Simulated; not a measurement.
Input

```yaml
crystal:
  lattice:
    - [0.0, 2.731412573, 2.731412573]
    - [2.731412573, 0.0, 2.731412573]
    - [2.731412573, 2.731412573, 0.0]
  atoms:
    - { symbol: Pt, position: [0.125, 0.125, 0.125] }
    - { symbol: Pt, position: [0.875, 0.875, 0.875] }
hamiltonian:
  xc: pbesol
  pseudopotentials:
    kind: paw
    paw:
      Pt: "pseudopotentials/Pt.paw"
basis:
  ecutwfc: 420
  fft_grid_basis: typed
kpoints:
  mp_grid: { grid: [10, 10, 10], shift: [0, 0, 0] }
magnetization:
  spin_polarized: false
scf:
  occupations: { method: fermi_dirac, width: 0.1 }
relax:
  max_steps: 60
  f_tol: 0.01
  cell: {}
output:
  write_density: true
  write_potential: true
  elf: true
  volumetric_format: npy
```

Output

```
Warning: the record states the generating functional pbe (its physics header spells it `PBE`), which answers neither for hamiltonian.xc's functional nor for the pbesol family's — results may be inconsistent (PPs are generated against a specific XC)
Engine: dft, aarch64-unknown-linux-gnu
Pseudopotentials: kind: paw
Pseudopotential: Pt, paw, valence charge 18, recommended cutoff 420 eV (normal) 
Functional definition: PBEsol
  exchange = pbesol_x
  correlation = pbesol_c
Crystal: 2 atoms, lattice volume = 40.756 Å³
Basis set: ecut = 420 eV, 821 PW (Γ), exchange–correlation on 54×54×54 points (8 copies of the dense FFT grid, shifted against one another)
Bands: 22, of which v1, the nominal top of the filled ones, is band 18 counted from 1 (17 counted from 0)
Symmetry: 48 space group operations
Space group: Fd-3m (ITA 227), of the structure as read, at distance tolerance 3.4e-5 Å
k-points: 47 of 1000
Non-local potential: Pt, projectors of the file, l = 0: 3, l = 1: 2, l = 2: 2, l = 3: 1
PAW form: soft (Blöchl's): semilocal exchange-correlation on the pseudo side does not see the compensation charge
PAW frozen core: Pt, regenerated for the run's functional, and the local potential with it (the file was generated under x = pbe(κ = 0.804, μ = 0.2195149727645171), c = pbe(β = 0.06672455060314922))
PAW one-centre angular grid: Pt, 590 points (default); XC on 64 Gauss nodes
Initial density: superposition of atomic densities (neutral atoms: chi_scale 0, normalization atom), corrected by the library's trained network
Initial wavefunctions: pseudopotential atomic-orbital guess
Functional: x = pbesol(κ = 0.804, μ = 0.12345679012345678), c = pbesol(β = 0.046)
SCF iter   1: F=—  HF=-24764.817190 eV  |F-HF|=—  |Δ(HF+E_count)|=         —  Δρ=8.96e-3  dr2=2.85e-2  ethr=1.77e-3  ⟨swp⟩=5.1  Hψ=4330  notcnv=0
SCF iter   2: F=—  HF=-24764.813370 eV  |F-HF|=—  |Δ(HF+E_count)|=   3.82e-3  Δρ=4.49e-3  dr2=6.97e-3  ethr=7.92e-5  ⟨swp⟩=2.0  Hψ=2068  notcnv=0
SCF iter   3: F=—  HF=-24764.811665 eV  |F-HF|=—  |Δ(HF+E_count)|=   1.70e-3  Δρ=8.19e-4  dr2=2.98e-4  ethr=1.94e-5  ⟨swp⟩=2.6  Hψ=1907  notcnv=0
SCF iter   4: F=—  HF=-24764.811589 eV  |F-HF|=—  |Δ(HF+E_count)|=   7.59e-5  Δρ=1.08e-4  dr2=7.41e-6  ethr=8.28e-7  ⟨swp⟩=2.0  Hψ=1500  notcnv=0
SCF iter   5: F=—  HF=-24764.811589 eV  |F-HF|=—  |Δ(HF+E_count)|=   3.11e-7  Δρ=1.52e-5  dr2=9.77e-8  ethr=2.06e-8  ⟨swp⟩=2.0  Hψ=1469  notcnv=0
SCF iter   6: F=-24764.811589 eV  HF=-24764.811589 eV  |F-HF|=2.11e-10  |Δ(HF+E_count)|=   1.80e-8  Δρ=1.12e-6  dr2=2.44e-10  ethr=2.71e-10  ⟨swp⟩=5.3  Hψ=6246  notcnv=0
SCF 1 converged in 6 iterations: F = -24764.811589 eV  dr2 = 2.44e-10
relax step   1: F+E_penalty+E_count = -24764.81158936 eV  Δ(F+E_penalty+E_count) = +0.000e0 eV  max|allowed force component| = 2.776e-17 eV/Å  Δτ_max = 0.0000 Å  P = +23.110 GPa  Ω = 40.756 Å³  (6 SCF iters, dr2 threshold 1.00e-7 eV, accepted)
Crystal: 2 atoms, lattice volume = 47.012 Å³
...
SCF iter   6: F=-24765.153096 eV  HF=-24765.153096 eV  |F-HF|=0.00e0  |Δ(HF+E_count)|=  3.64e-12  Δρ=1.73e-8  dr2=1.13e-13  ethr=1.00e-12  ⟨swp⟩=5.0  Hψ=4358  notcnv=0
SCF 5 converged in 6 iterations: F = -24765.153096 eV  dr2 = 1.13e-13
relax step   5: F+E_penalty+E_count = -24765.15309650 eV  Δ(F+E_penalty+E_count) = -1.469e-3 eV  max|allowed force component| = 3.238e-16 eV/Å  Δτ_max = 0.0000 Å  P = +0.028 GPa  Ω = 46.129 Å³  stress off target by 2.76e-2 GPa  SCF on the basis re-selected at this cell (its energy is not comparable with the rows above)  (6 SCF iters)
basis re-selected at this cell: Δ(F+E_penalty+E_count) = -1.469e-3 eV, ΔP = +0.005 GPa vs the last step (what re-selecting the basis moved, of the pressure what is left beyond the Pulay correction that the steps carried, after the strain that the cell walked since its last selection, with what the two solves' SCF thresholds leave and, on support functions, any second-order correction that the steps lacked; it is no measure of the basis error at this ecutwfc). This SCF's stress stands 2.76e-2 GPa from its target on what of the cell is left free (relax.cell.stress_tol is 5.00e-2 GPa) and its largest allowed force component is 3.24e-16 eV/Å (relax.f_tol is 1.00e-2 eV/Å): within both
SCF converged after 6 iterations
Free energy (F): -24765.153096 eV
Harris-Foulkes:  -24765.153096 eV  (|F-HF|=0.00e0)
Internal energy: -24765.007907 eV  (E = F + TS)
E sigma→0 (E₀):  -24765.080502 eV
Entropy (-TS):   -0.145189 eV (-72.595 meV/atom)
Fermi energy:    13.321059 eV
--- Per-component energies (eV) ---
  E_band       = -615.464855
  E_kinetic    = 1273.292867
  E_local      = -4649.878615  (includes V_loc(G=0)·N_el)
  E_nonlocal   = 407.159584
  E_hartree    = 1769.659925
  E_xc         = -517.432368
  E_vxc        = -600.422474  (∫ρ·V_xc dr)
  E_paw        = -18633.861228  (= ΣΔE_a)
  E_vpaw       = -584.936472  (= ΣTr[D̂ρ^β])
  E_aug_tail   = 0.000382  (compensation charges beyond the density's cutoff)
  E_ewald      = -4414.522417
  E_core_change = 0.573962  (= ΣΔE_core)
  E_smearing   = -0.145189  (= −TS)
  E_closure    = -0.000000  (closes the sum)
  Σ components = -24765.153096   (vs F -24765.153096, Δ=0.00e0)
--- Forces (eV/Å), atoms counted from 1 ---
  atom   1  Pt     0.00000000     0.00000000     0.00000000
  atom   2  Pt    -0.00000000    -0.00000000    -0.00000000
  max |Σ_I F_I| component: 1.85e-17 eV/Å
--- Stress (GPa, compression-positive) ---
        0.027555       0.000000       0.000000
        0.000000       0.027555       0.000000
        0.000000       0.000000       0.027555
  P = ⅓ Tr σ = 0.0276 GPa (0.276 kbar)
--- Band table (eV; the first three rows and the last of 47) ---
  k-point 0: bands = ["-85.3139", "-85.2020", "-39.6600", "-39.6600", "-39.6600", "-39.2212", "-39.2212", "-39.2212", "5.9562", "8.5835", "8.5835", "8.7617", "8.7617", "8.7617", "11.3492", "11.3492", "11.3492", "13.2490", "13.2490", "23.8786", "23.8903", "25.1529"]
  k-point 1: bands = ["-85.3119", "-85.2040", "-39.6642", "-39.6642", "-39.6577", "-39.2239", "-39.2169", "-39.2169", "6.1101", "8.4525", "8.4525", "8.7469", "8.9440", "8.9440", "11.2611", "11.3309", "11.3309", "13.2451", "13.2451", "22.3029", "23.7146", "24.3172"]
  k-point 2: bands = ["-85.3062", "-85.2098", "-39.6749", "-39.6749", "-39.6517", "-39.2310", "-39.2060", "-39.2060", "6.5391", "8.3579", "8.3579", "8.7112", "9.1430", "9.1430", "11.0776", "11.3349", "11.3349", "13.2163", "13.2163", "19.6662", "23.2085", "23.2085"]
  k-point 46: bands = ["-85.2580", "-85.2580", "-39.7423", "-39.7423", "-39.4430", "-39.4430", "-39.1382", "-39.1382", "7.9822", "7.9822", "8.7229", "8.7229", "10.0492", "10.0492", "10.4594", "10.4594", "13.4917", "13.4917", "14.4452", "14.4452", "16.3486", "16.3486"]
--- Relaxed structure (4 steps of the walk, 4 accepted, 1 SCFs on fresh bases) ---
  F+E_penalty+E_count = -24765.15309650 eV   max|allowed force component| = 3.238e-16 eV/Å   (the final SCF, on the basis selected at the relaxed cell)
  cell:  # Å, volume = 46.1287 Å³
    - [3.057223219737354e-33, 2.846516998739162, 2.846516998739162]
    - [2.846516998739162, 9.146192799047585e-33, 2.846516998739162]
    - [2.846516998739162, 2.846516998739162, 2.5222091562833187e-33]
  atoms:
    - { symbol: Pt, position: [0.12499999999999999, 0.12499999999999999, 0.12499999999999999] }
    - { symbol: Pt, position: [0.8749999999999999, 0.8749999999999999, 0.8749999999999999] }
```

Cost: the PBEsol relaxation behind this (2 atoms in its input) took 5.2 s on 2 threads (processor not recorded). The program was a development build.
